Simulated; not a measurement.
**Hf started on an O site in monoclinic HfO2, 96 atoms, charge +3**

Method: DFT, PBEsol, PAW, plane waves.

Command:

```sh
dft run in.yaml --threads 8 --pin off --max-ram 118750MiB --runs-dir r --events-out ev --progress --plain --backend cuda --devices 0,
```

The input less its lattice and atoms (starting moments on atoms near the defect: 1 μB in all):

```yaml
crystal:
  symmetry: { detect: false }
kpoints:
  mp_grid: { grid: [1, 1, 1], shift: [0.25, 0.25, 0.25] }
hamiltonian:
  xc: pbesol
total_charge: 3
magnetization:
  spin_polarized: true
scf:
  occupations: { method: fermi_dirac, width: 0.01 }
relax:
  f_tol: 0.03
  max_steps: 80
  escape_saddle: false
  adjacent_minimum: "off"
output:
  forces: true
  eigenvalues: true
  populations: true
  charged_corrections: { epsilon: 18 }
```

Start:

```xyz
96
Lattice="10.1920 0.0000 -0.0281 0.0000 10.3531 0.0000 -1.7307 0.0000 10.3983" Properties=species:S:1:pos:R:3 pbc="T T T"
Hf    1.2127    0.2338    1.0928
Hf    0.3465    0.2357    6.2611
Hf    1.1780    5.3808    1.0810
Hf    0.3903    5.3817    6.2561
Hf    6.3484    0.2272    1.0522
Hf    5.4736    0.2373    6.2601
Hf    6.3469    5.3754    1.0835
Hf    5.4798    5.4065    6.2487
Hf    3.4061    2.8353    1.5002
Hf    2.5425    2.8259    6.7183
Hf    3.4007    7.9678    1.5367
Hf    2.5426    7.9866    6.7101
Hf    8.5688    2.8008    1.5158
Hf    7.6430    2.7819    6.7094
Hf    8.5181    7.9819    1.4767
Hf    7.6165    8.0057    6.6954
Hf    2.9941    4.9368    4.1046
Hf    2.1276    4.9503    9.3358
Hf    2.9879   10.1095    4.1101
Hf    2.1600   10.1189    9.3154
Hf    8.0821    4.9319    4.1113
Hf    7.2110    4.9483    9.3321
Hf    8.0990   10.1549    4.0881
Hf    7.1904   10.1524    9.2937
Hf    0.7724    2.3308    3.6904
Hf   -0.0333    2.4184    8.8712
Hf    0.8136    7.5421    3.6615
Hf   -0.0463    7.5588    8.8598
Hf    5.9092    2.3643    3.6489
Hf    5.0558    2.3606    8.8872
Hf    5.8843    7.5454    3.6822
Hf    5.0301    7.5587    8.8518
Hf    3.6958    4.3524    5.9918
O     0.0470    1.7333    1.7698
O    -0.7985    1.7493    6.9318
O     0.0744    6.9077    1.7942
O    -0.7897    6.9211    6.9322
O     5.1811    1.7501    1.7998
O     4.2973    1.7350    6.9715
O     5.1718    6.9281    1.7396
O     4.3078    6.9370    6.9332
O     4.6169    4.2986    0.8644
O     4.6077    9.4647    0.8126
O     3.7087    9.5363    5.9697
O     9.7280    4.3671    0.7825
O     8.8218    4.3177    6.0129
O     9.6922    9.5092    0.7861
O     8.8221    9.5359    6.0016
O     4.1648    3.4326    3.4294
O     3.3047    3.4446    8.6179
O     4.1596    8.6330    3.4073
O     3.2861    8.6215    8.6136
O     9.2692    3.4715    3.3669
O     8.4263    3.4280    8.6151
O     9.2847    8.6510    3.3825
O     8.3850    8.6216    8.6045
O    -0.3342    0.8613    4.3713
O    -1.2448    0.8322    9.5727
O    -0.3796    5.9864    4.3577
O    -1.2202    6.0305    9.5887
O     4.7083    0.8281    4.3527
O     3.8723    0.8805    9.5306
O     4.7310    6.0039    4.3656
O     3.8519    5.9738    9.5754
O     1.8756    3.9068    2.4699
O     0.9827    3.9484    7.6519
O     1.8658    9.0977    2.4747
O     0.9954    9.1265    7.6874
O     6.9424    3.9310    2.4562
O     6.0813    3.9150    7.6825
O     6.9528    9.0831    2.4888
O     6.0808    9.1468    7.6675
O     2.8099    1.3355    0.0861
O     1.9637    1.3419    5.3158
O     2.8323    6.5240    0.0898
O     1.9331    6.5175    5.2880
O     7.8731    1.3380    0.0751
O     7.0627    1.3433    5.3082
O     7.8932    6.5026    0.1181
O     7.0285    6.5314    5.2691
O     2.3959    1.2493    2.7019
O     1.4549    1.2295    7.9020
O     2.3446    6.4387    2.7362
O     1.5057    6.4390    7.8862
O     7.4758    1.2649    2.6746
O     6.5945    1.2368    7.8567
O     7.4453    6.4702    2.6977
O     6.6258    6.4169    7.8910
O     1.4745    3.8224    5.0514
O     0.5983    3.8300   10.2869
O     1.4104    9.0194    5.0982
O     0.5438    8.9993   10.2728
O     6.5273    3.8282    5.0491
O     5.6992    3.8708   10.2859
O     6.5529    8.9937    5.0853
O     5.6515    8.9949   10.2800
```

Steps:

```csv
step,energy less the first (eV),largest force component (eV/Å)
start,0.000,17.218
1,-8.622,7.796
2,-13.571,2.437
3,-15.713,1.611
4,-16.672,1.029
5,-17.125,0.461
6,-17.322,0.436
7,-17.338,0.767
8,-17.493,0.445
9,-17.583,0.322
10,-17.635,0.405
11,-17.731,0.409
12,-17.986,0.982
13,-18.270,1.282
14,-19.033,0.648
15,-19.347,0.921
16,-19.551,0.505
17,-19.646,0.511
18,-19.756,0.510
19,-19.892,0.488
20,-20.052,0.704
21,-20.272,0.530
22,-20.373,0.353
23,-20.395,0.291
24,-20.424,0.151
25,-20.426,0.082
26,-20.428,0.021
```

End:

```xyz
96
Lattice="10.1920 0.0000 -0.0281 0.0000 10.3531 0.0000 -1.7307 0.0000 10.3983" Properties=species:S:1:pos:R:3 pbc="T T T"
Hf    1.2232    0.2067    1.0602
Hf    0.3092    0.1932    6.2485
Hf    1.1372    5.3810    1.1699
Hf    0.2957    5.3886    6.2962
Hf    6.3154    0.2403    1.0328
Hf    5.4865    0.2099    6.2173
Hf    6.3624    5.3558    1.0265
Hf    5.7614    5.4115    6.0934
Hf    3.3888    2.7402    1.5746
Hf    2.4966    2.5749    6.6731
Hf    3.4454    7.9890    1.5261
Hf    2.5486    8.0948    6.7171
Hf    8.5313    2.7744    1.4519
Hf    7.6692    2.7860    6.6579
Hf    8.4882    8.0080    1.4345
Hf    7.6802    8.0136    6.6687
Hf    3.0288    4.9526    4.1146
Hf    1.9050    4.9519    9.6302
Hf    3.0244   10.0967    4.0799
Hf    2.1280   10.1303    9.3269
Hf    8.1821    4.9473    3.9888
Hf    7.2356    4.9692    9.2531
Hf    8.0618   10.1432    4.0459
Hf    7.2221   10.1499    9.2685
Hf    0.8062    2.3360    3.6684
Hf   -0.1035    2.3469    8.8819
Hf    0.7363    7.6028    3.6047
Hf   -0.1046    7.5607    8.9001
Hf    5.8969    2.3543    3.6343
Hf    5.0417    2.3658    8.8200
Hf    5.9286    7.5398    3.5951
Hf    5.0764    7.5872    8.8449
Hf    3.2270    5.2660    7.4059
O     0.0938    1.7591    1.7323
O    -0.7657    1.7829    6.9292
O     0.0388    6.9637    1.7316
O    -0.7603    6.9506    6.9634
O     5.1517    1.7441    1.7565
O     4.3168    1.7703    6.8747
O     5.1782    6.8982    1.6799
O     4.3849    6.9151    6.9316
O     4.5846    4.2921    0.8839
O     4.5938    9.5100    0.8042
O     3.7395    9.5213    5.9949
O     9.6164    4.3758    0.8075
O     8.8063    4.3478    5.9648
O     9.6768    9.5239    0.7723
O     8.7983    9.5311    5.9694
O     4.1481    3.3836    3.4928
O     3.3347    3.5116    8.5116
O     4.1737    8.5590    3.4027
O     3.3287    8.6248    8.5946
O     9.2858    3.4022    3.3743
O     8.3694    3.4226    8.5680
O     9.2104    8.6016    3.3574
O     8.3922    8.6169    8.5835
O    -0.3768    0.8082    4.3329
O    -1.2236    0.8311    9.5335
O    -0.2130    5.9699    4.3542
O    -1.2032    5.9798    9.5672
O     4.7533    0.7962    4.3073
O     3.8381    0.8910    9.5290
O     4.8083    5.9723    4.3200
O     3.8479    5.9343    9.3983
O     1.8556    3.9245    2.5355
O     1.1039    4.0178    7.7197
O     1.8611    9.1051    2.4838
O     0.9941    9.1299    7.6905
O     6.9811    3.9143    2.4311
O     6.0541    3.9678    7.5987
O     6.9355    9.1008    2.4329
O     6.0989    9.1029    7.6569
O     2.7988    1.3189    0.0887
O     1.9062    1.1994    5.2518
O     2.7239    6.4999    0.2058
O     2.1772    6.2502    5.6315
O     7.8929    1.3359    0.0330
O     7.0329    1.3448    5.2425
O     7.8635    6.5234    0.0074
O     7.1829    6.5769    5.1580
O     2.3694    1.2291    2.6936
O     1.4741    1.2568    7.8975
O     2.3269    6.4412    2.7948
O     1.5490    6.4869    7.9925
O     7.4658    1.2481    2.6343
O     6.5989    1.2663    7.8379
O     7.4944    6.4045    2.5971
O     6.6687    6.4491    7.8119
O     1.5419    3.7358    5.1314
O     0.4384    3.7568   10.3880
O     1.4356    8.9001    5.0902
O     0.5696    8.9966   10.2912
O     6.6003    3.8532    5.0003
O     5.6556    3.8340   10.2162
O     6.5136    9.0141    5.0496
O     5.6508    9.0387   10.2430
```

The calculation finished and met its thresholds.

Time: 77 s of wall time on one NVIDIA GB300 with 8 processor threads, on a host shared with other runs; peak host memory 2.3 GiB.

Task: How much energy did the relaxation gain, and which atom moved most?

Result: 20.43 eV in 26 steps, from a start with small random displacements; atom 33 (Hf) moved 1.75 Å, the median atom 0.07 Å (drift of the whole cell removed).

The moment started at 1 μB and ended at 1.0 μB; no other spin state is shown. The one k point has no symmetry partners, which can distort the end along one axis.
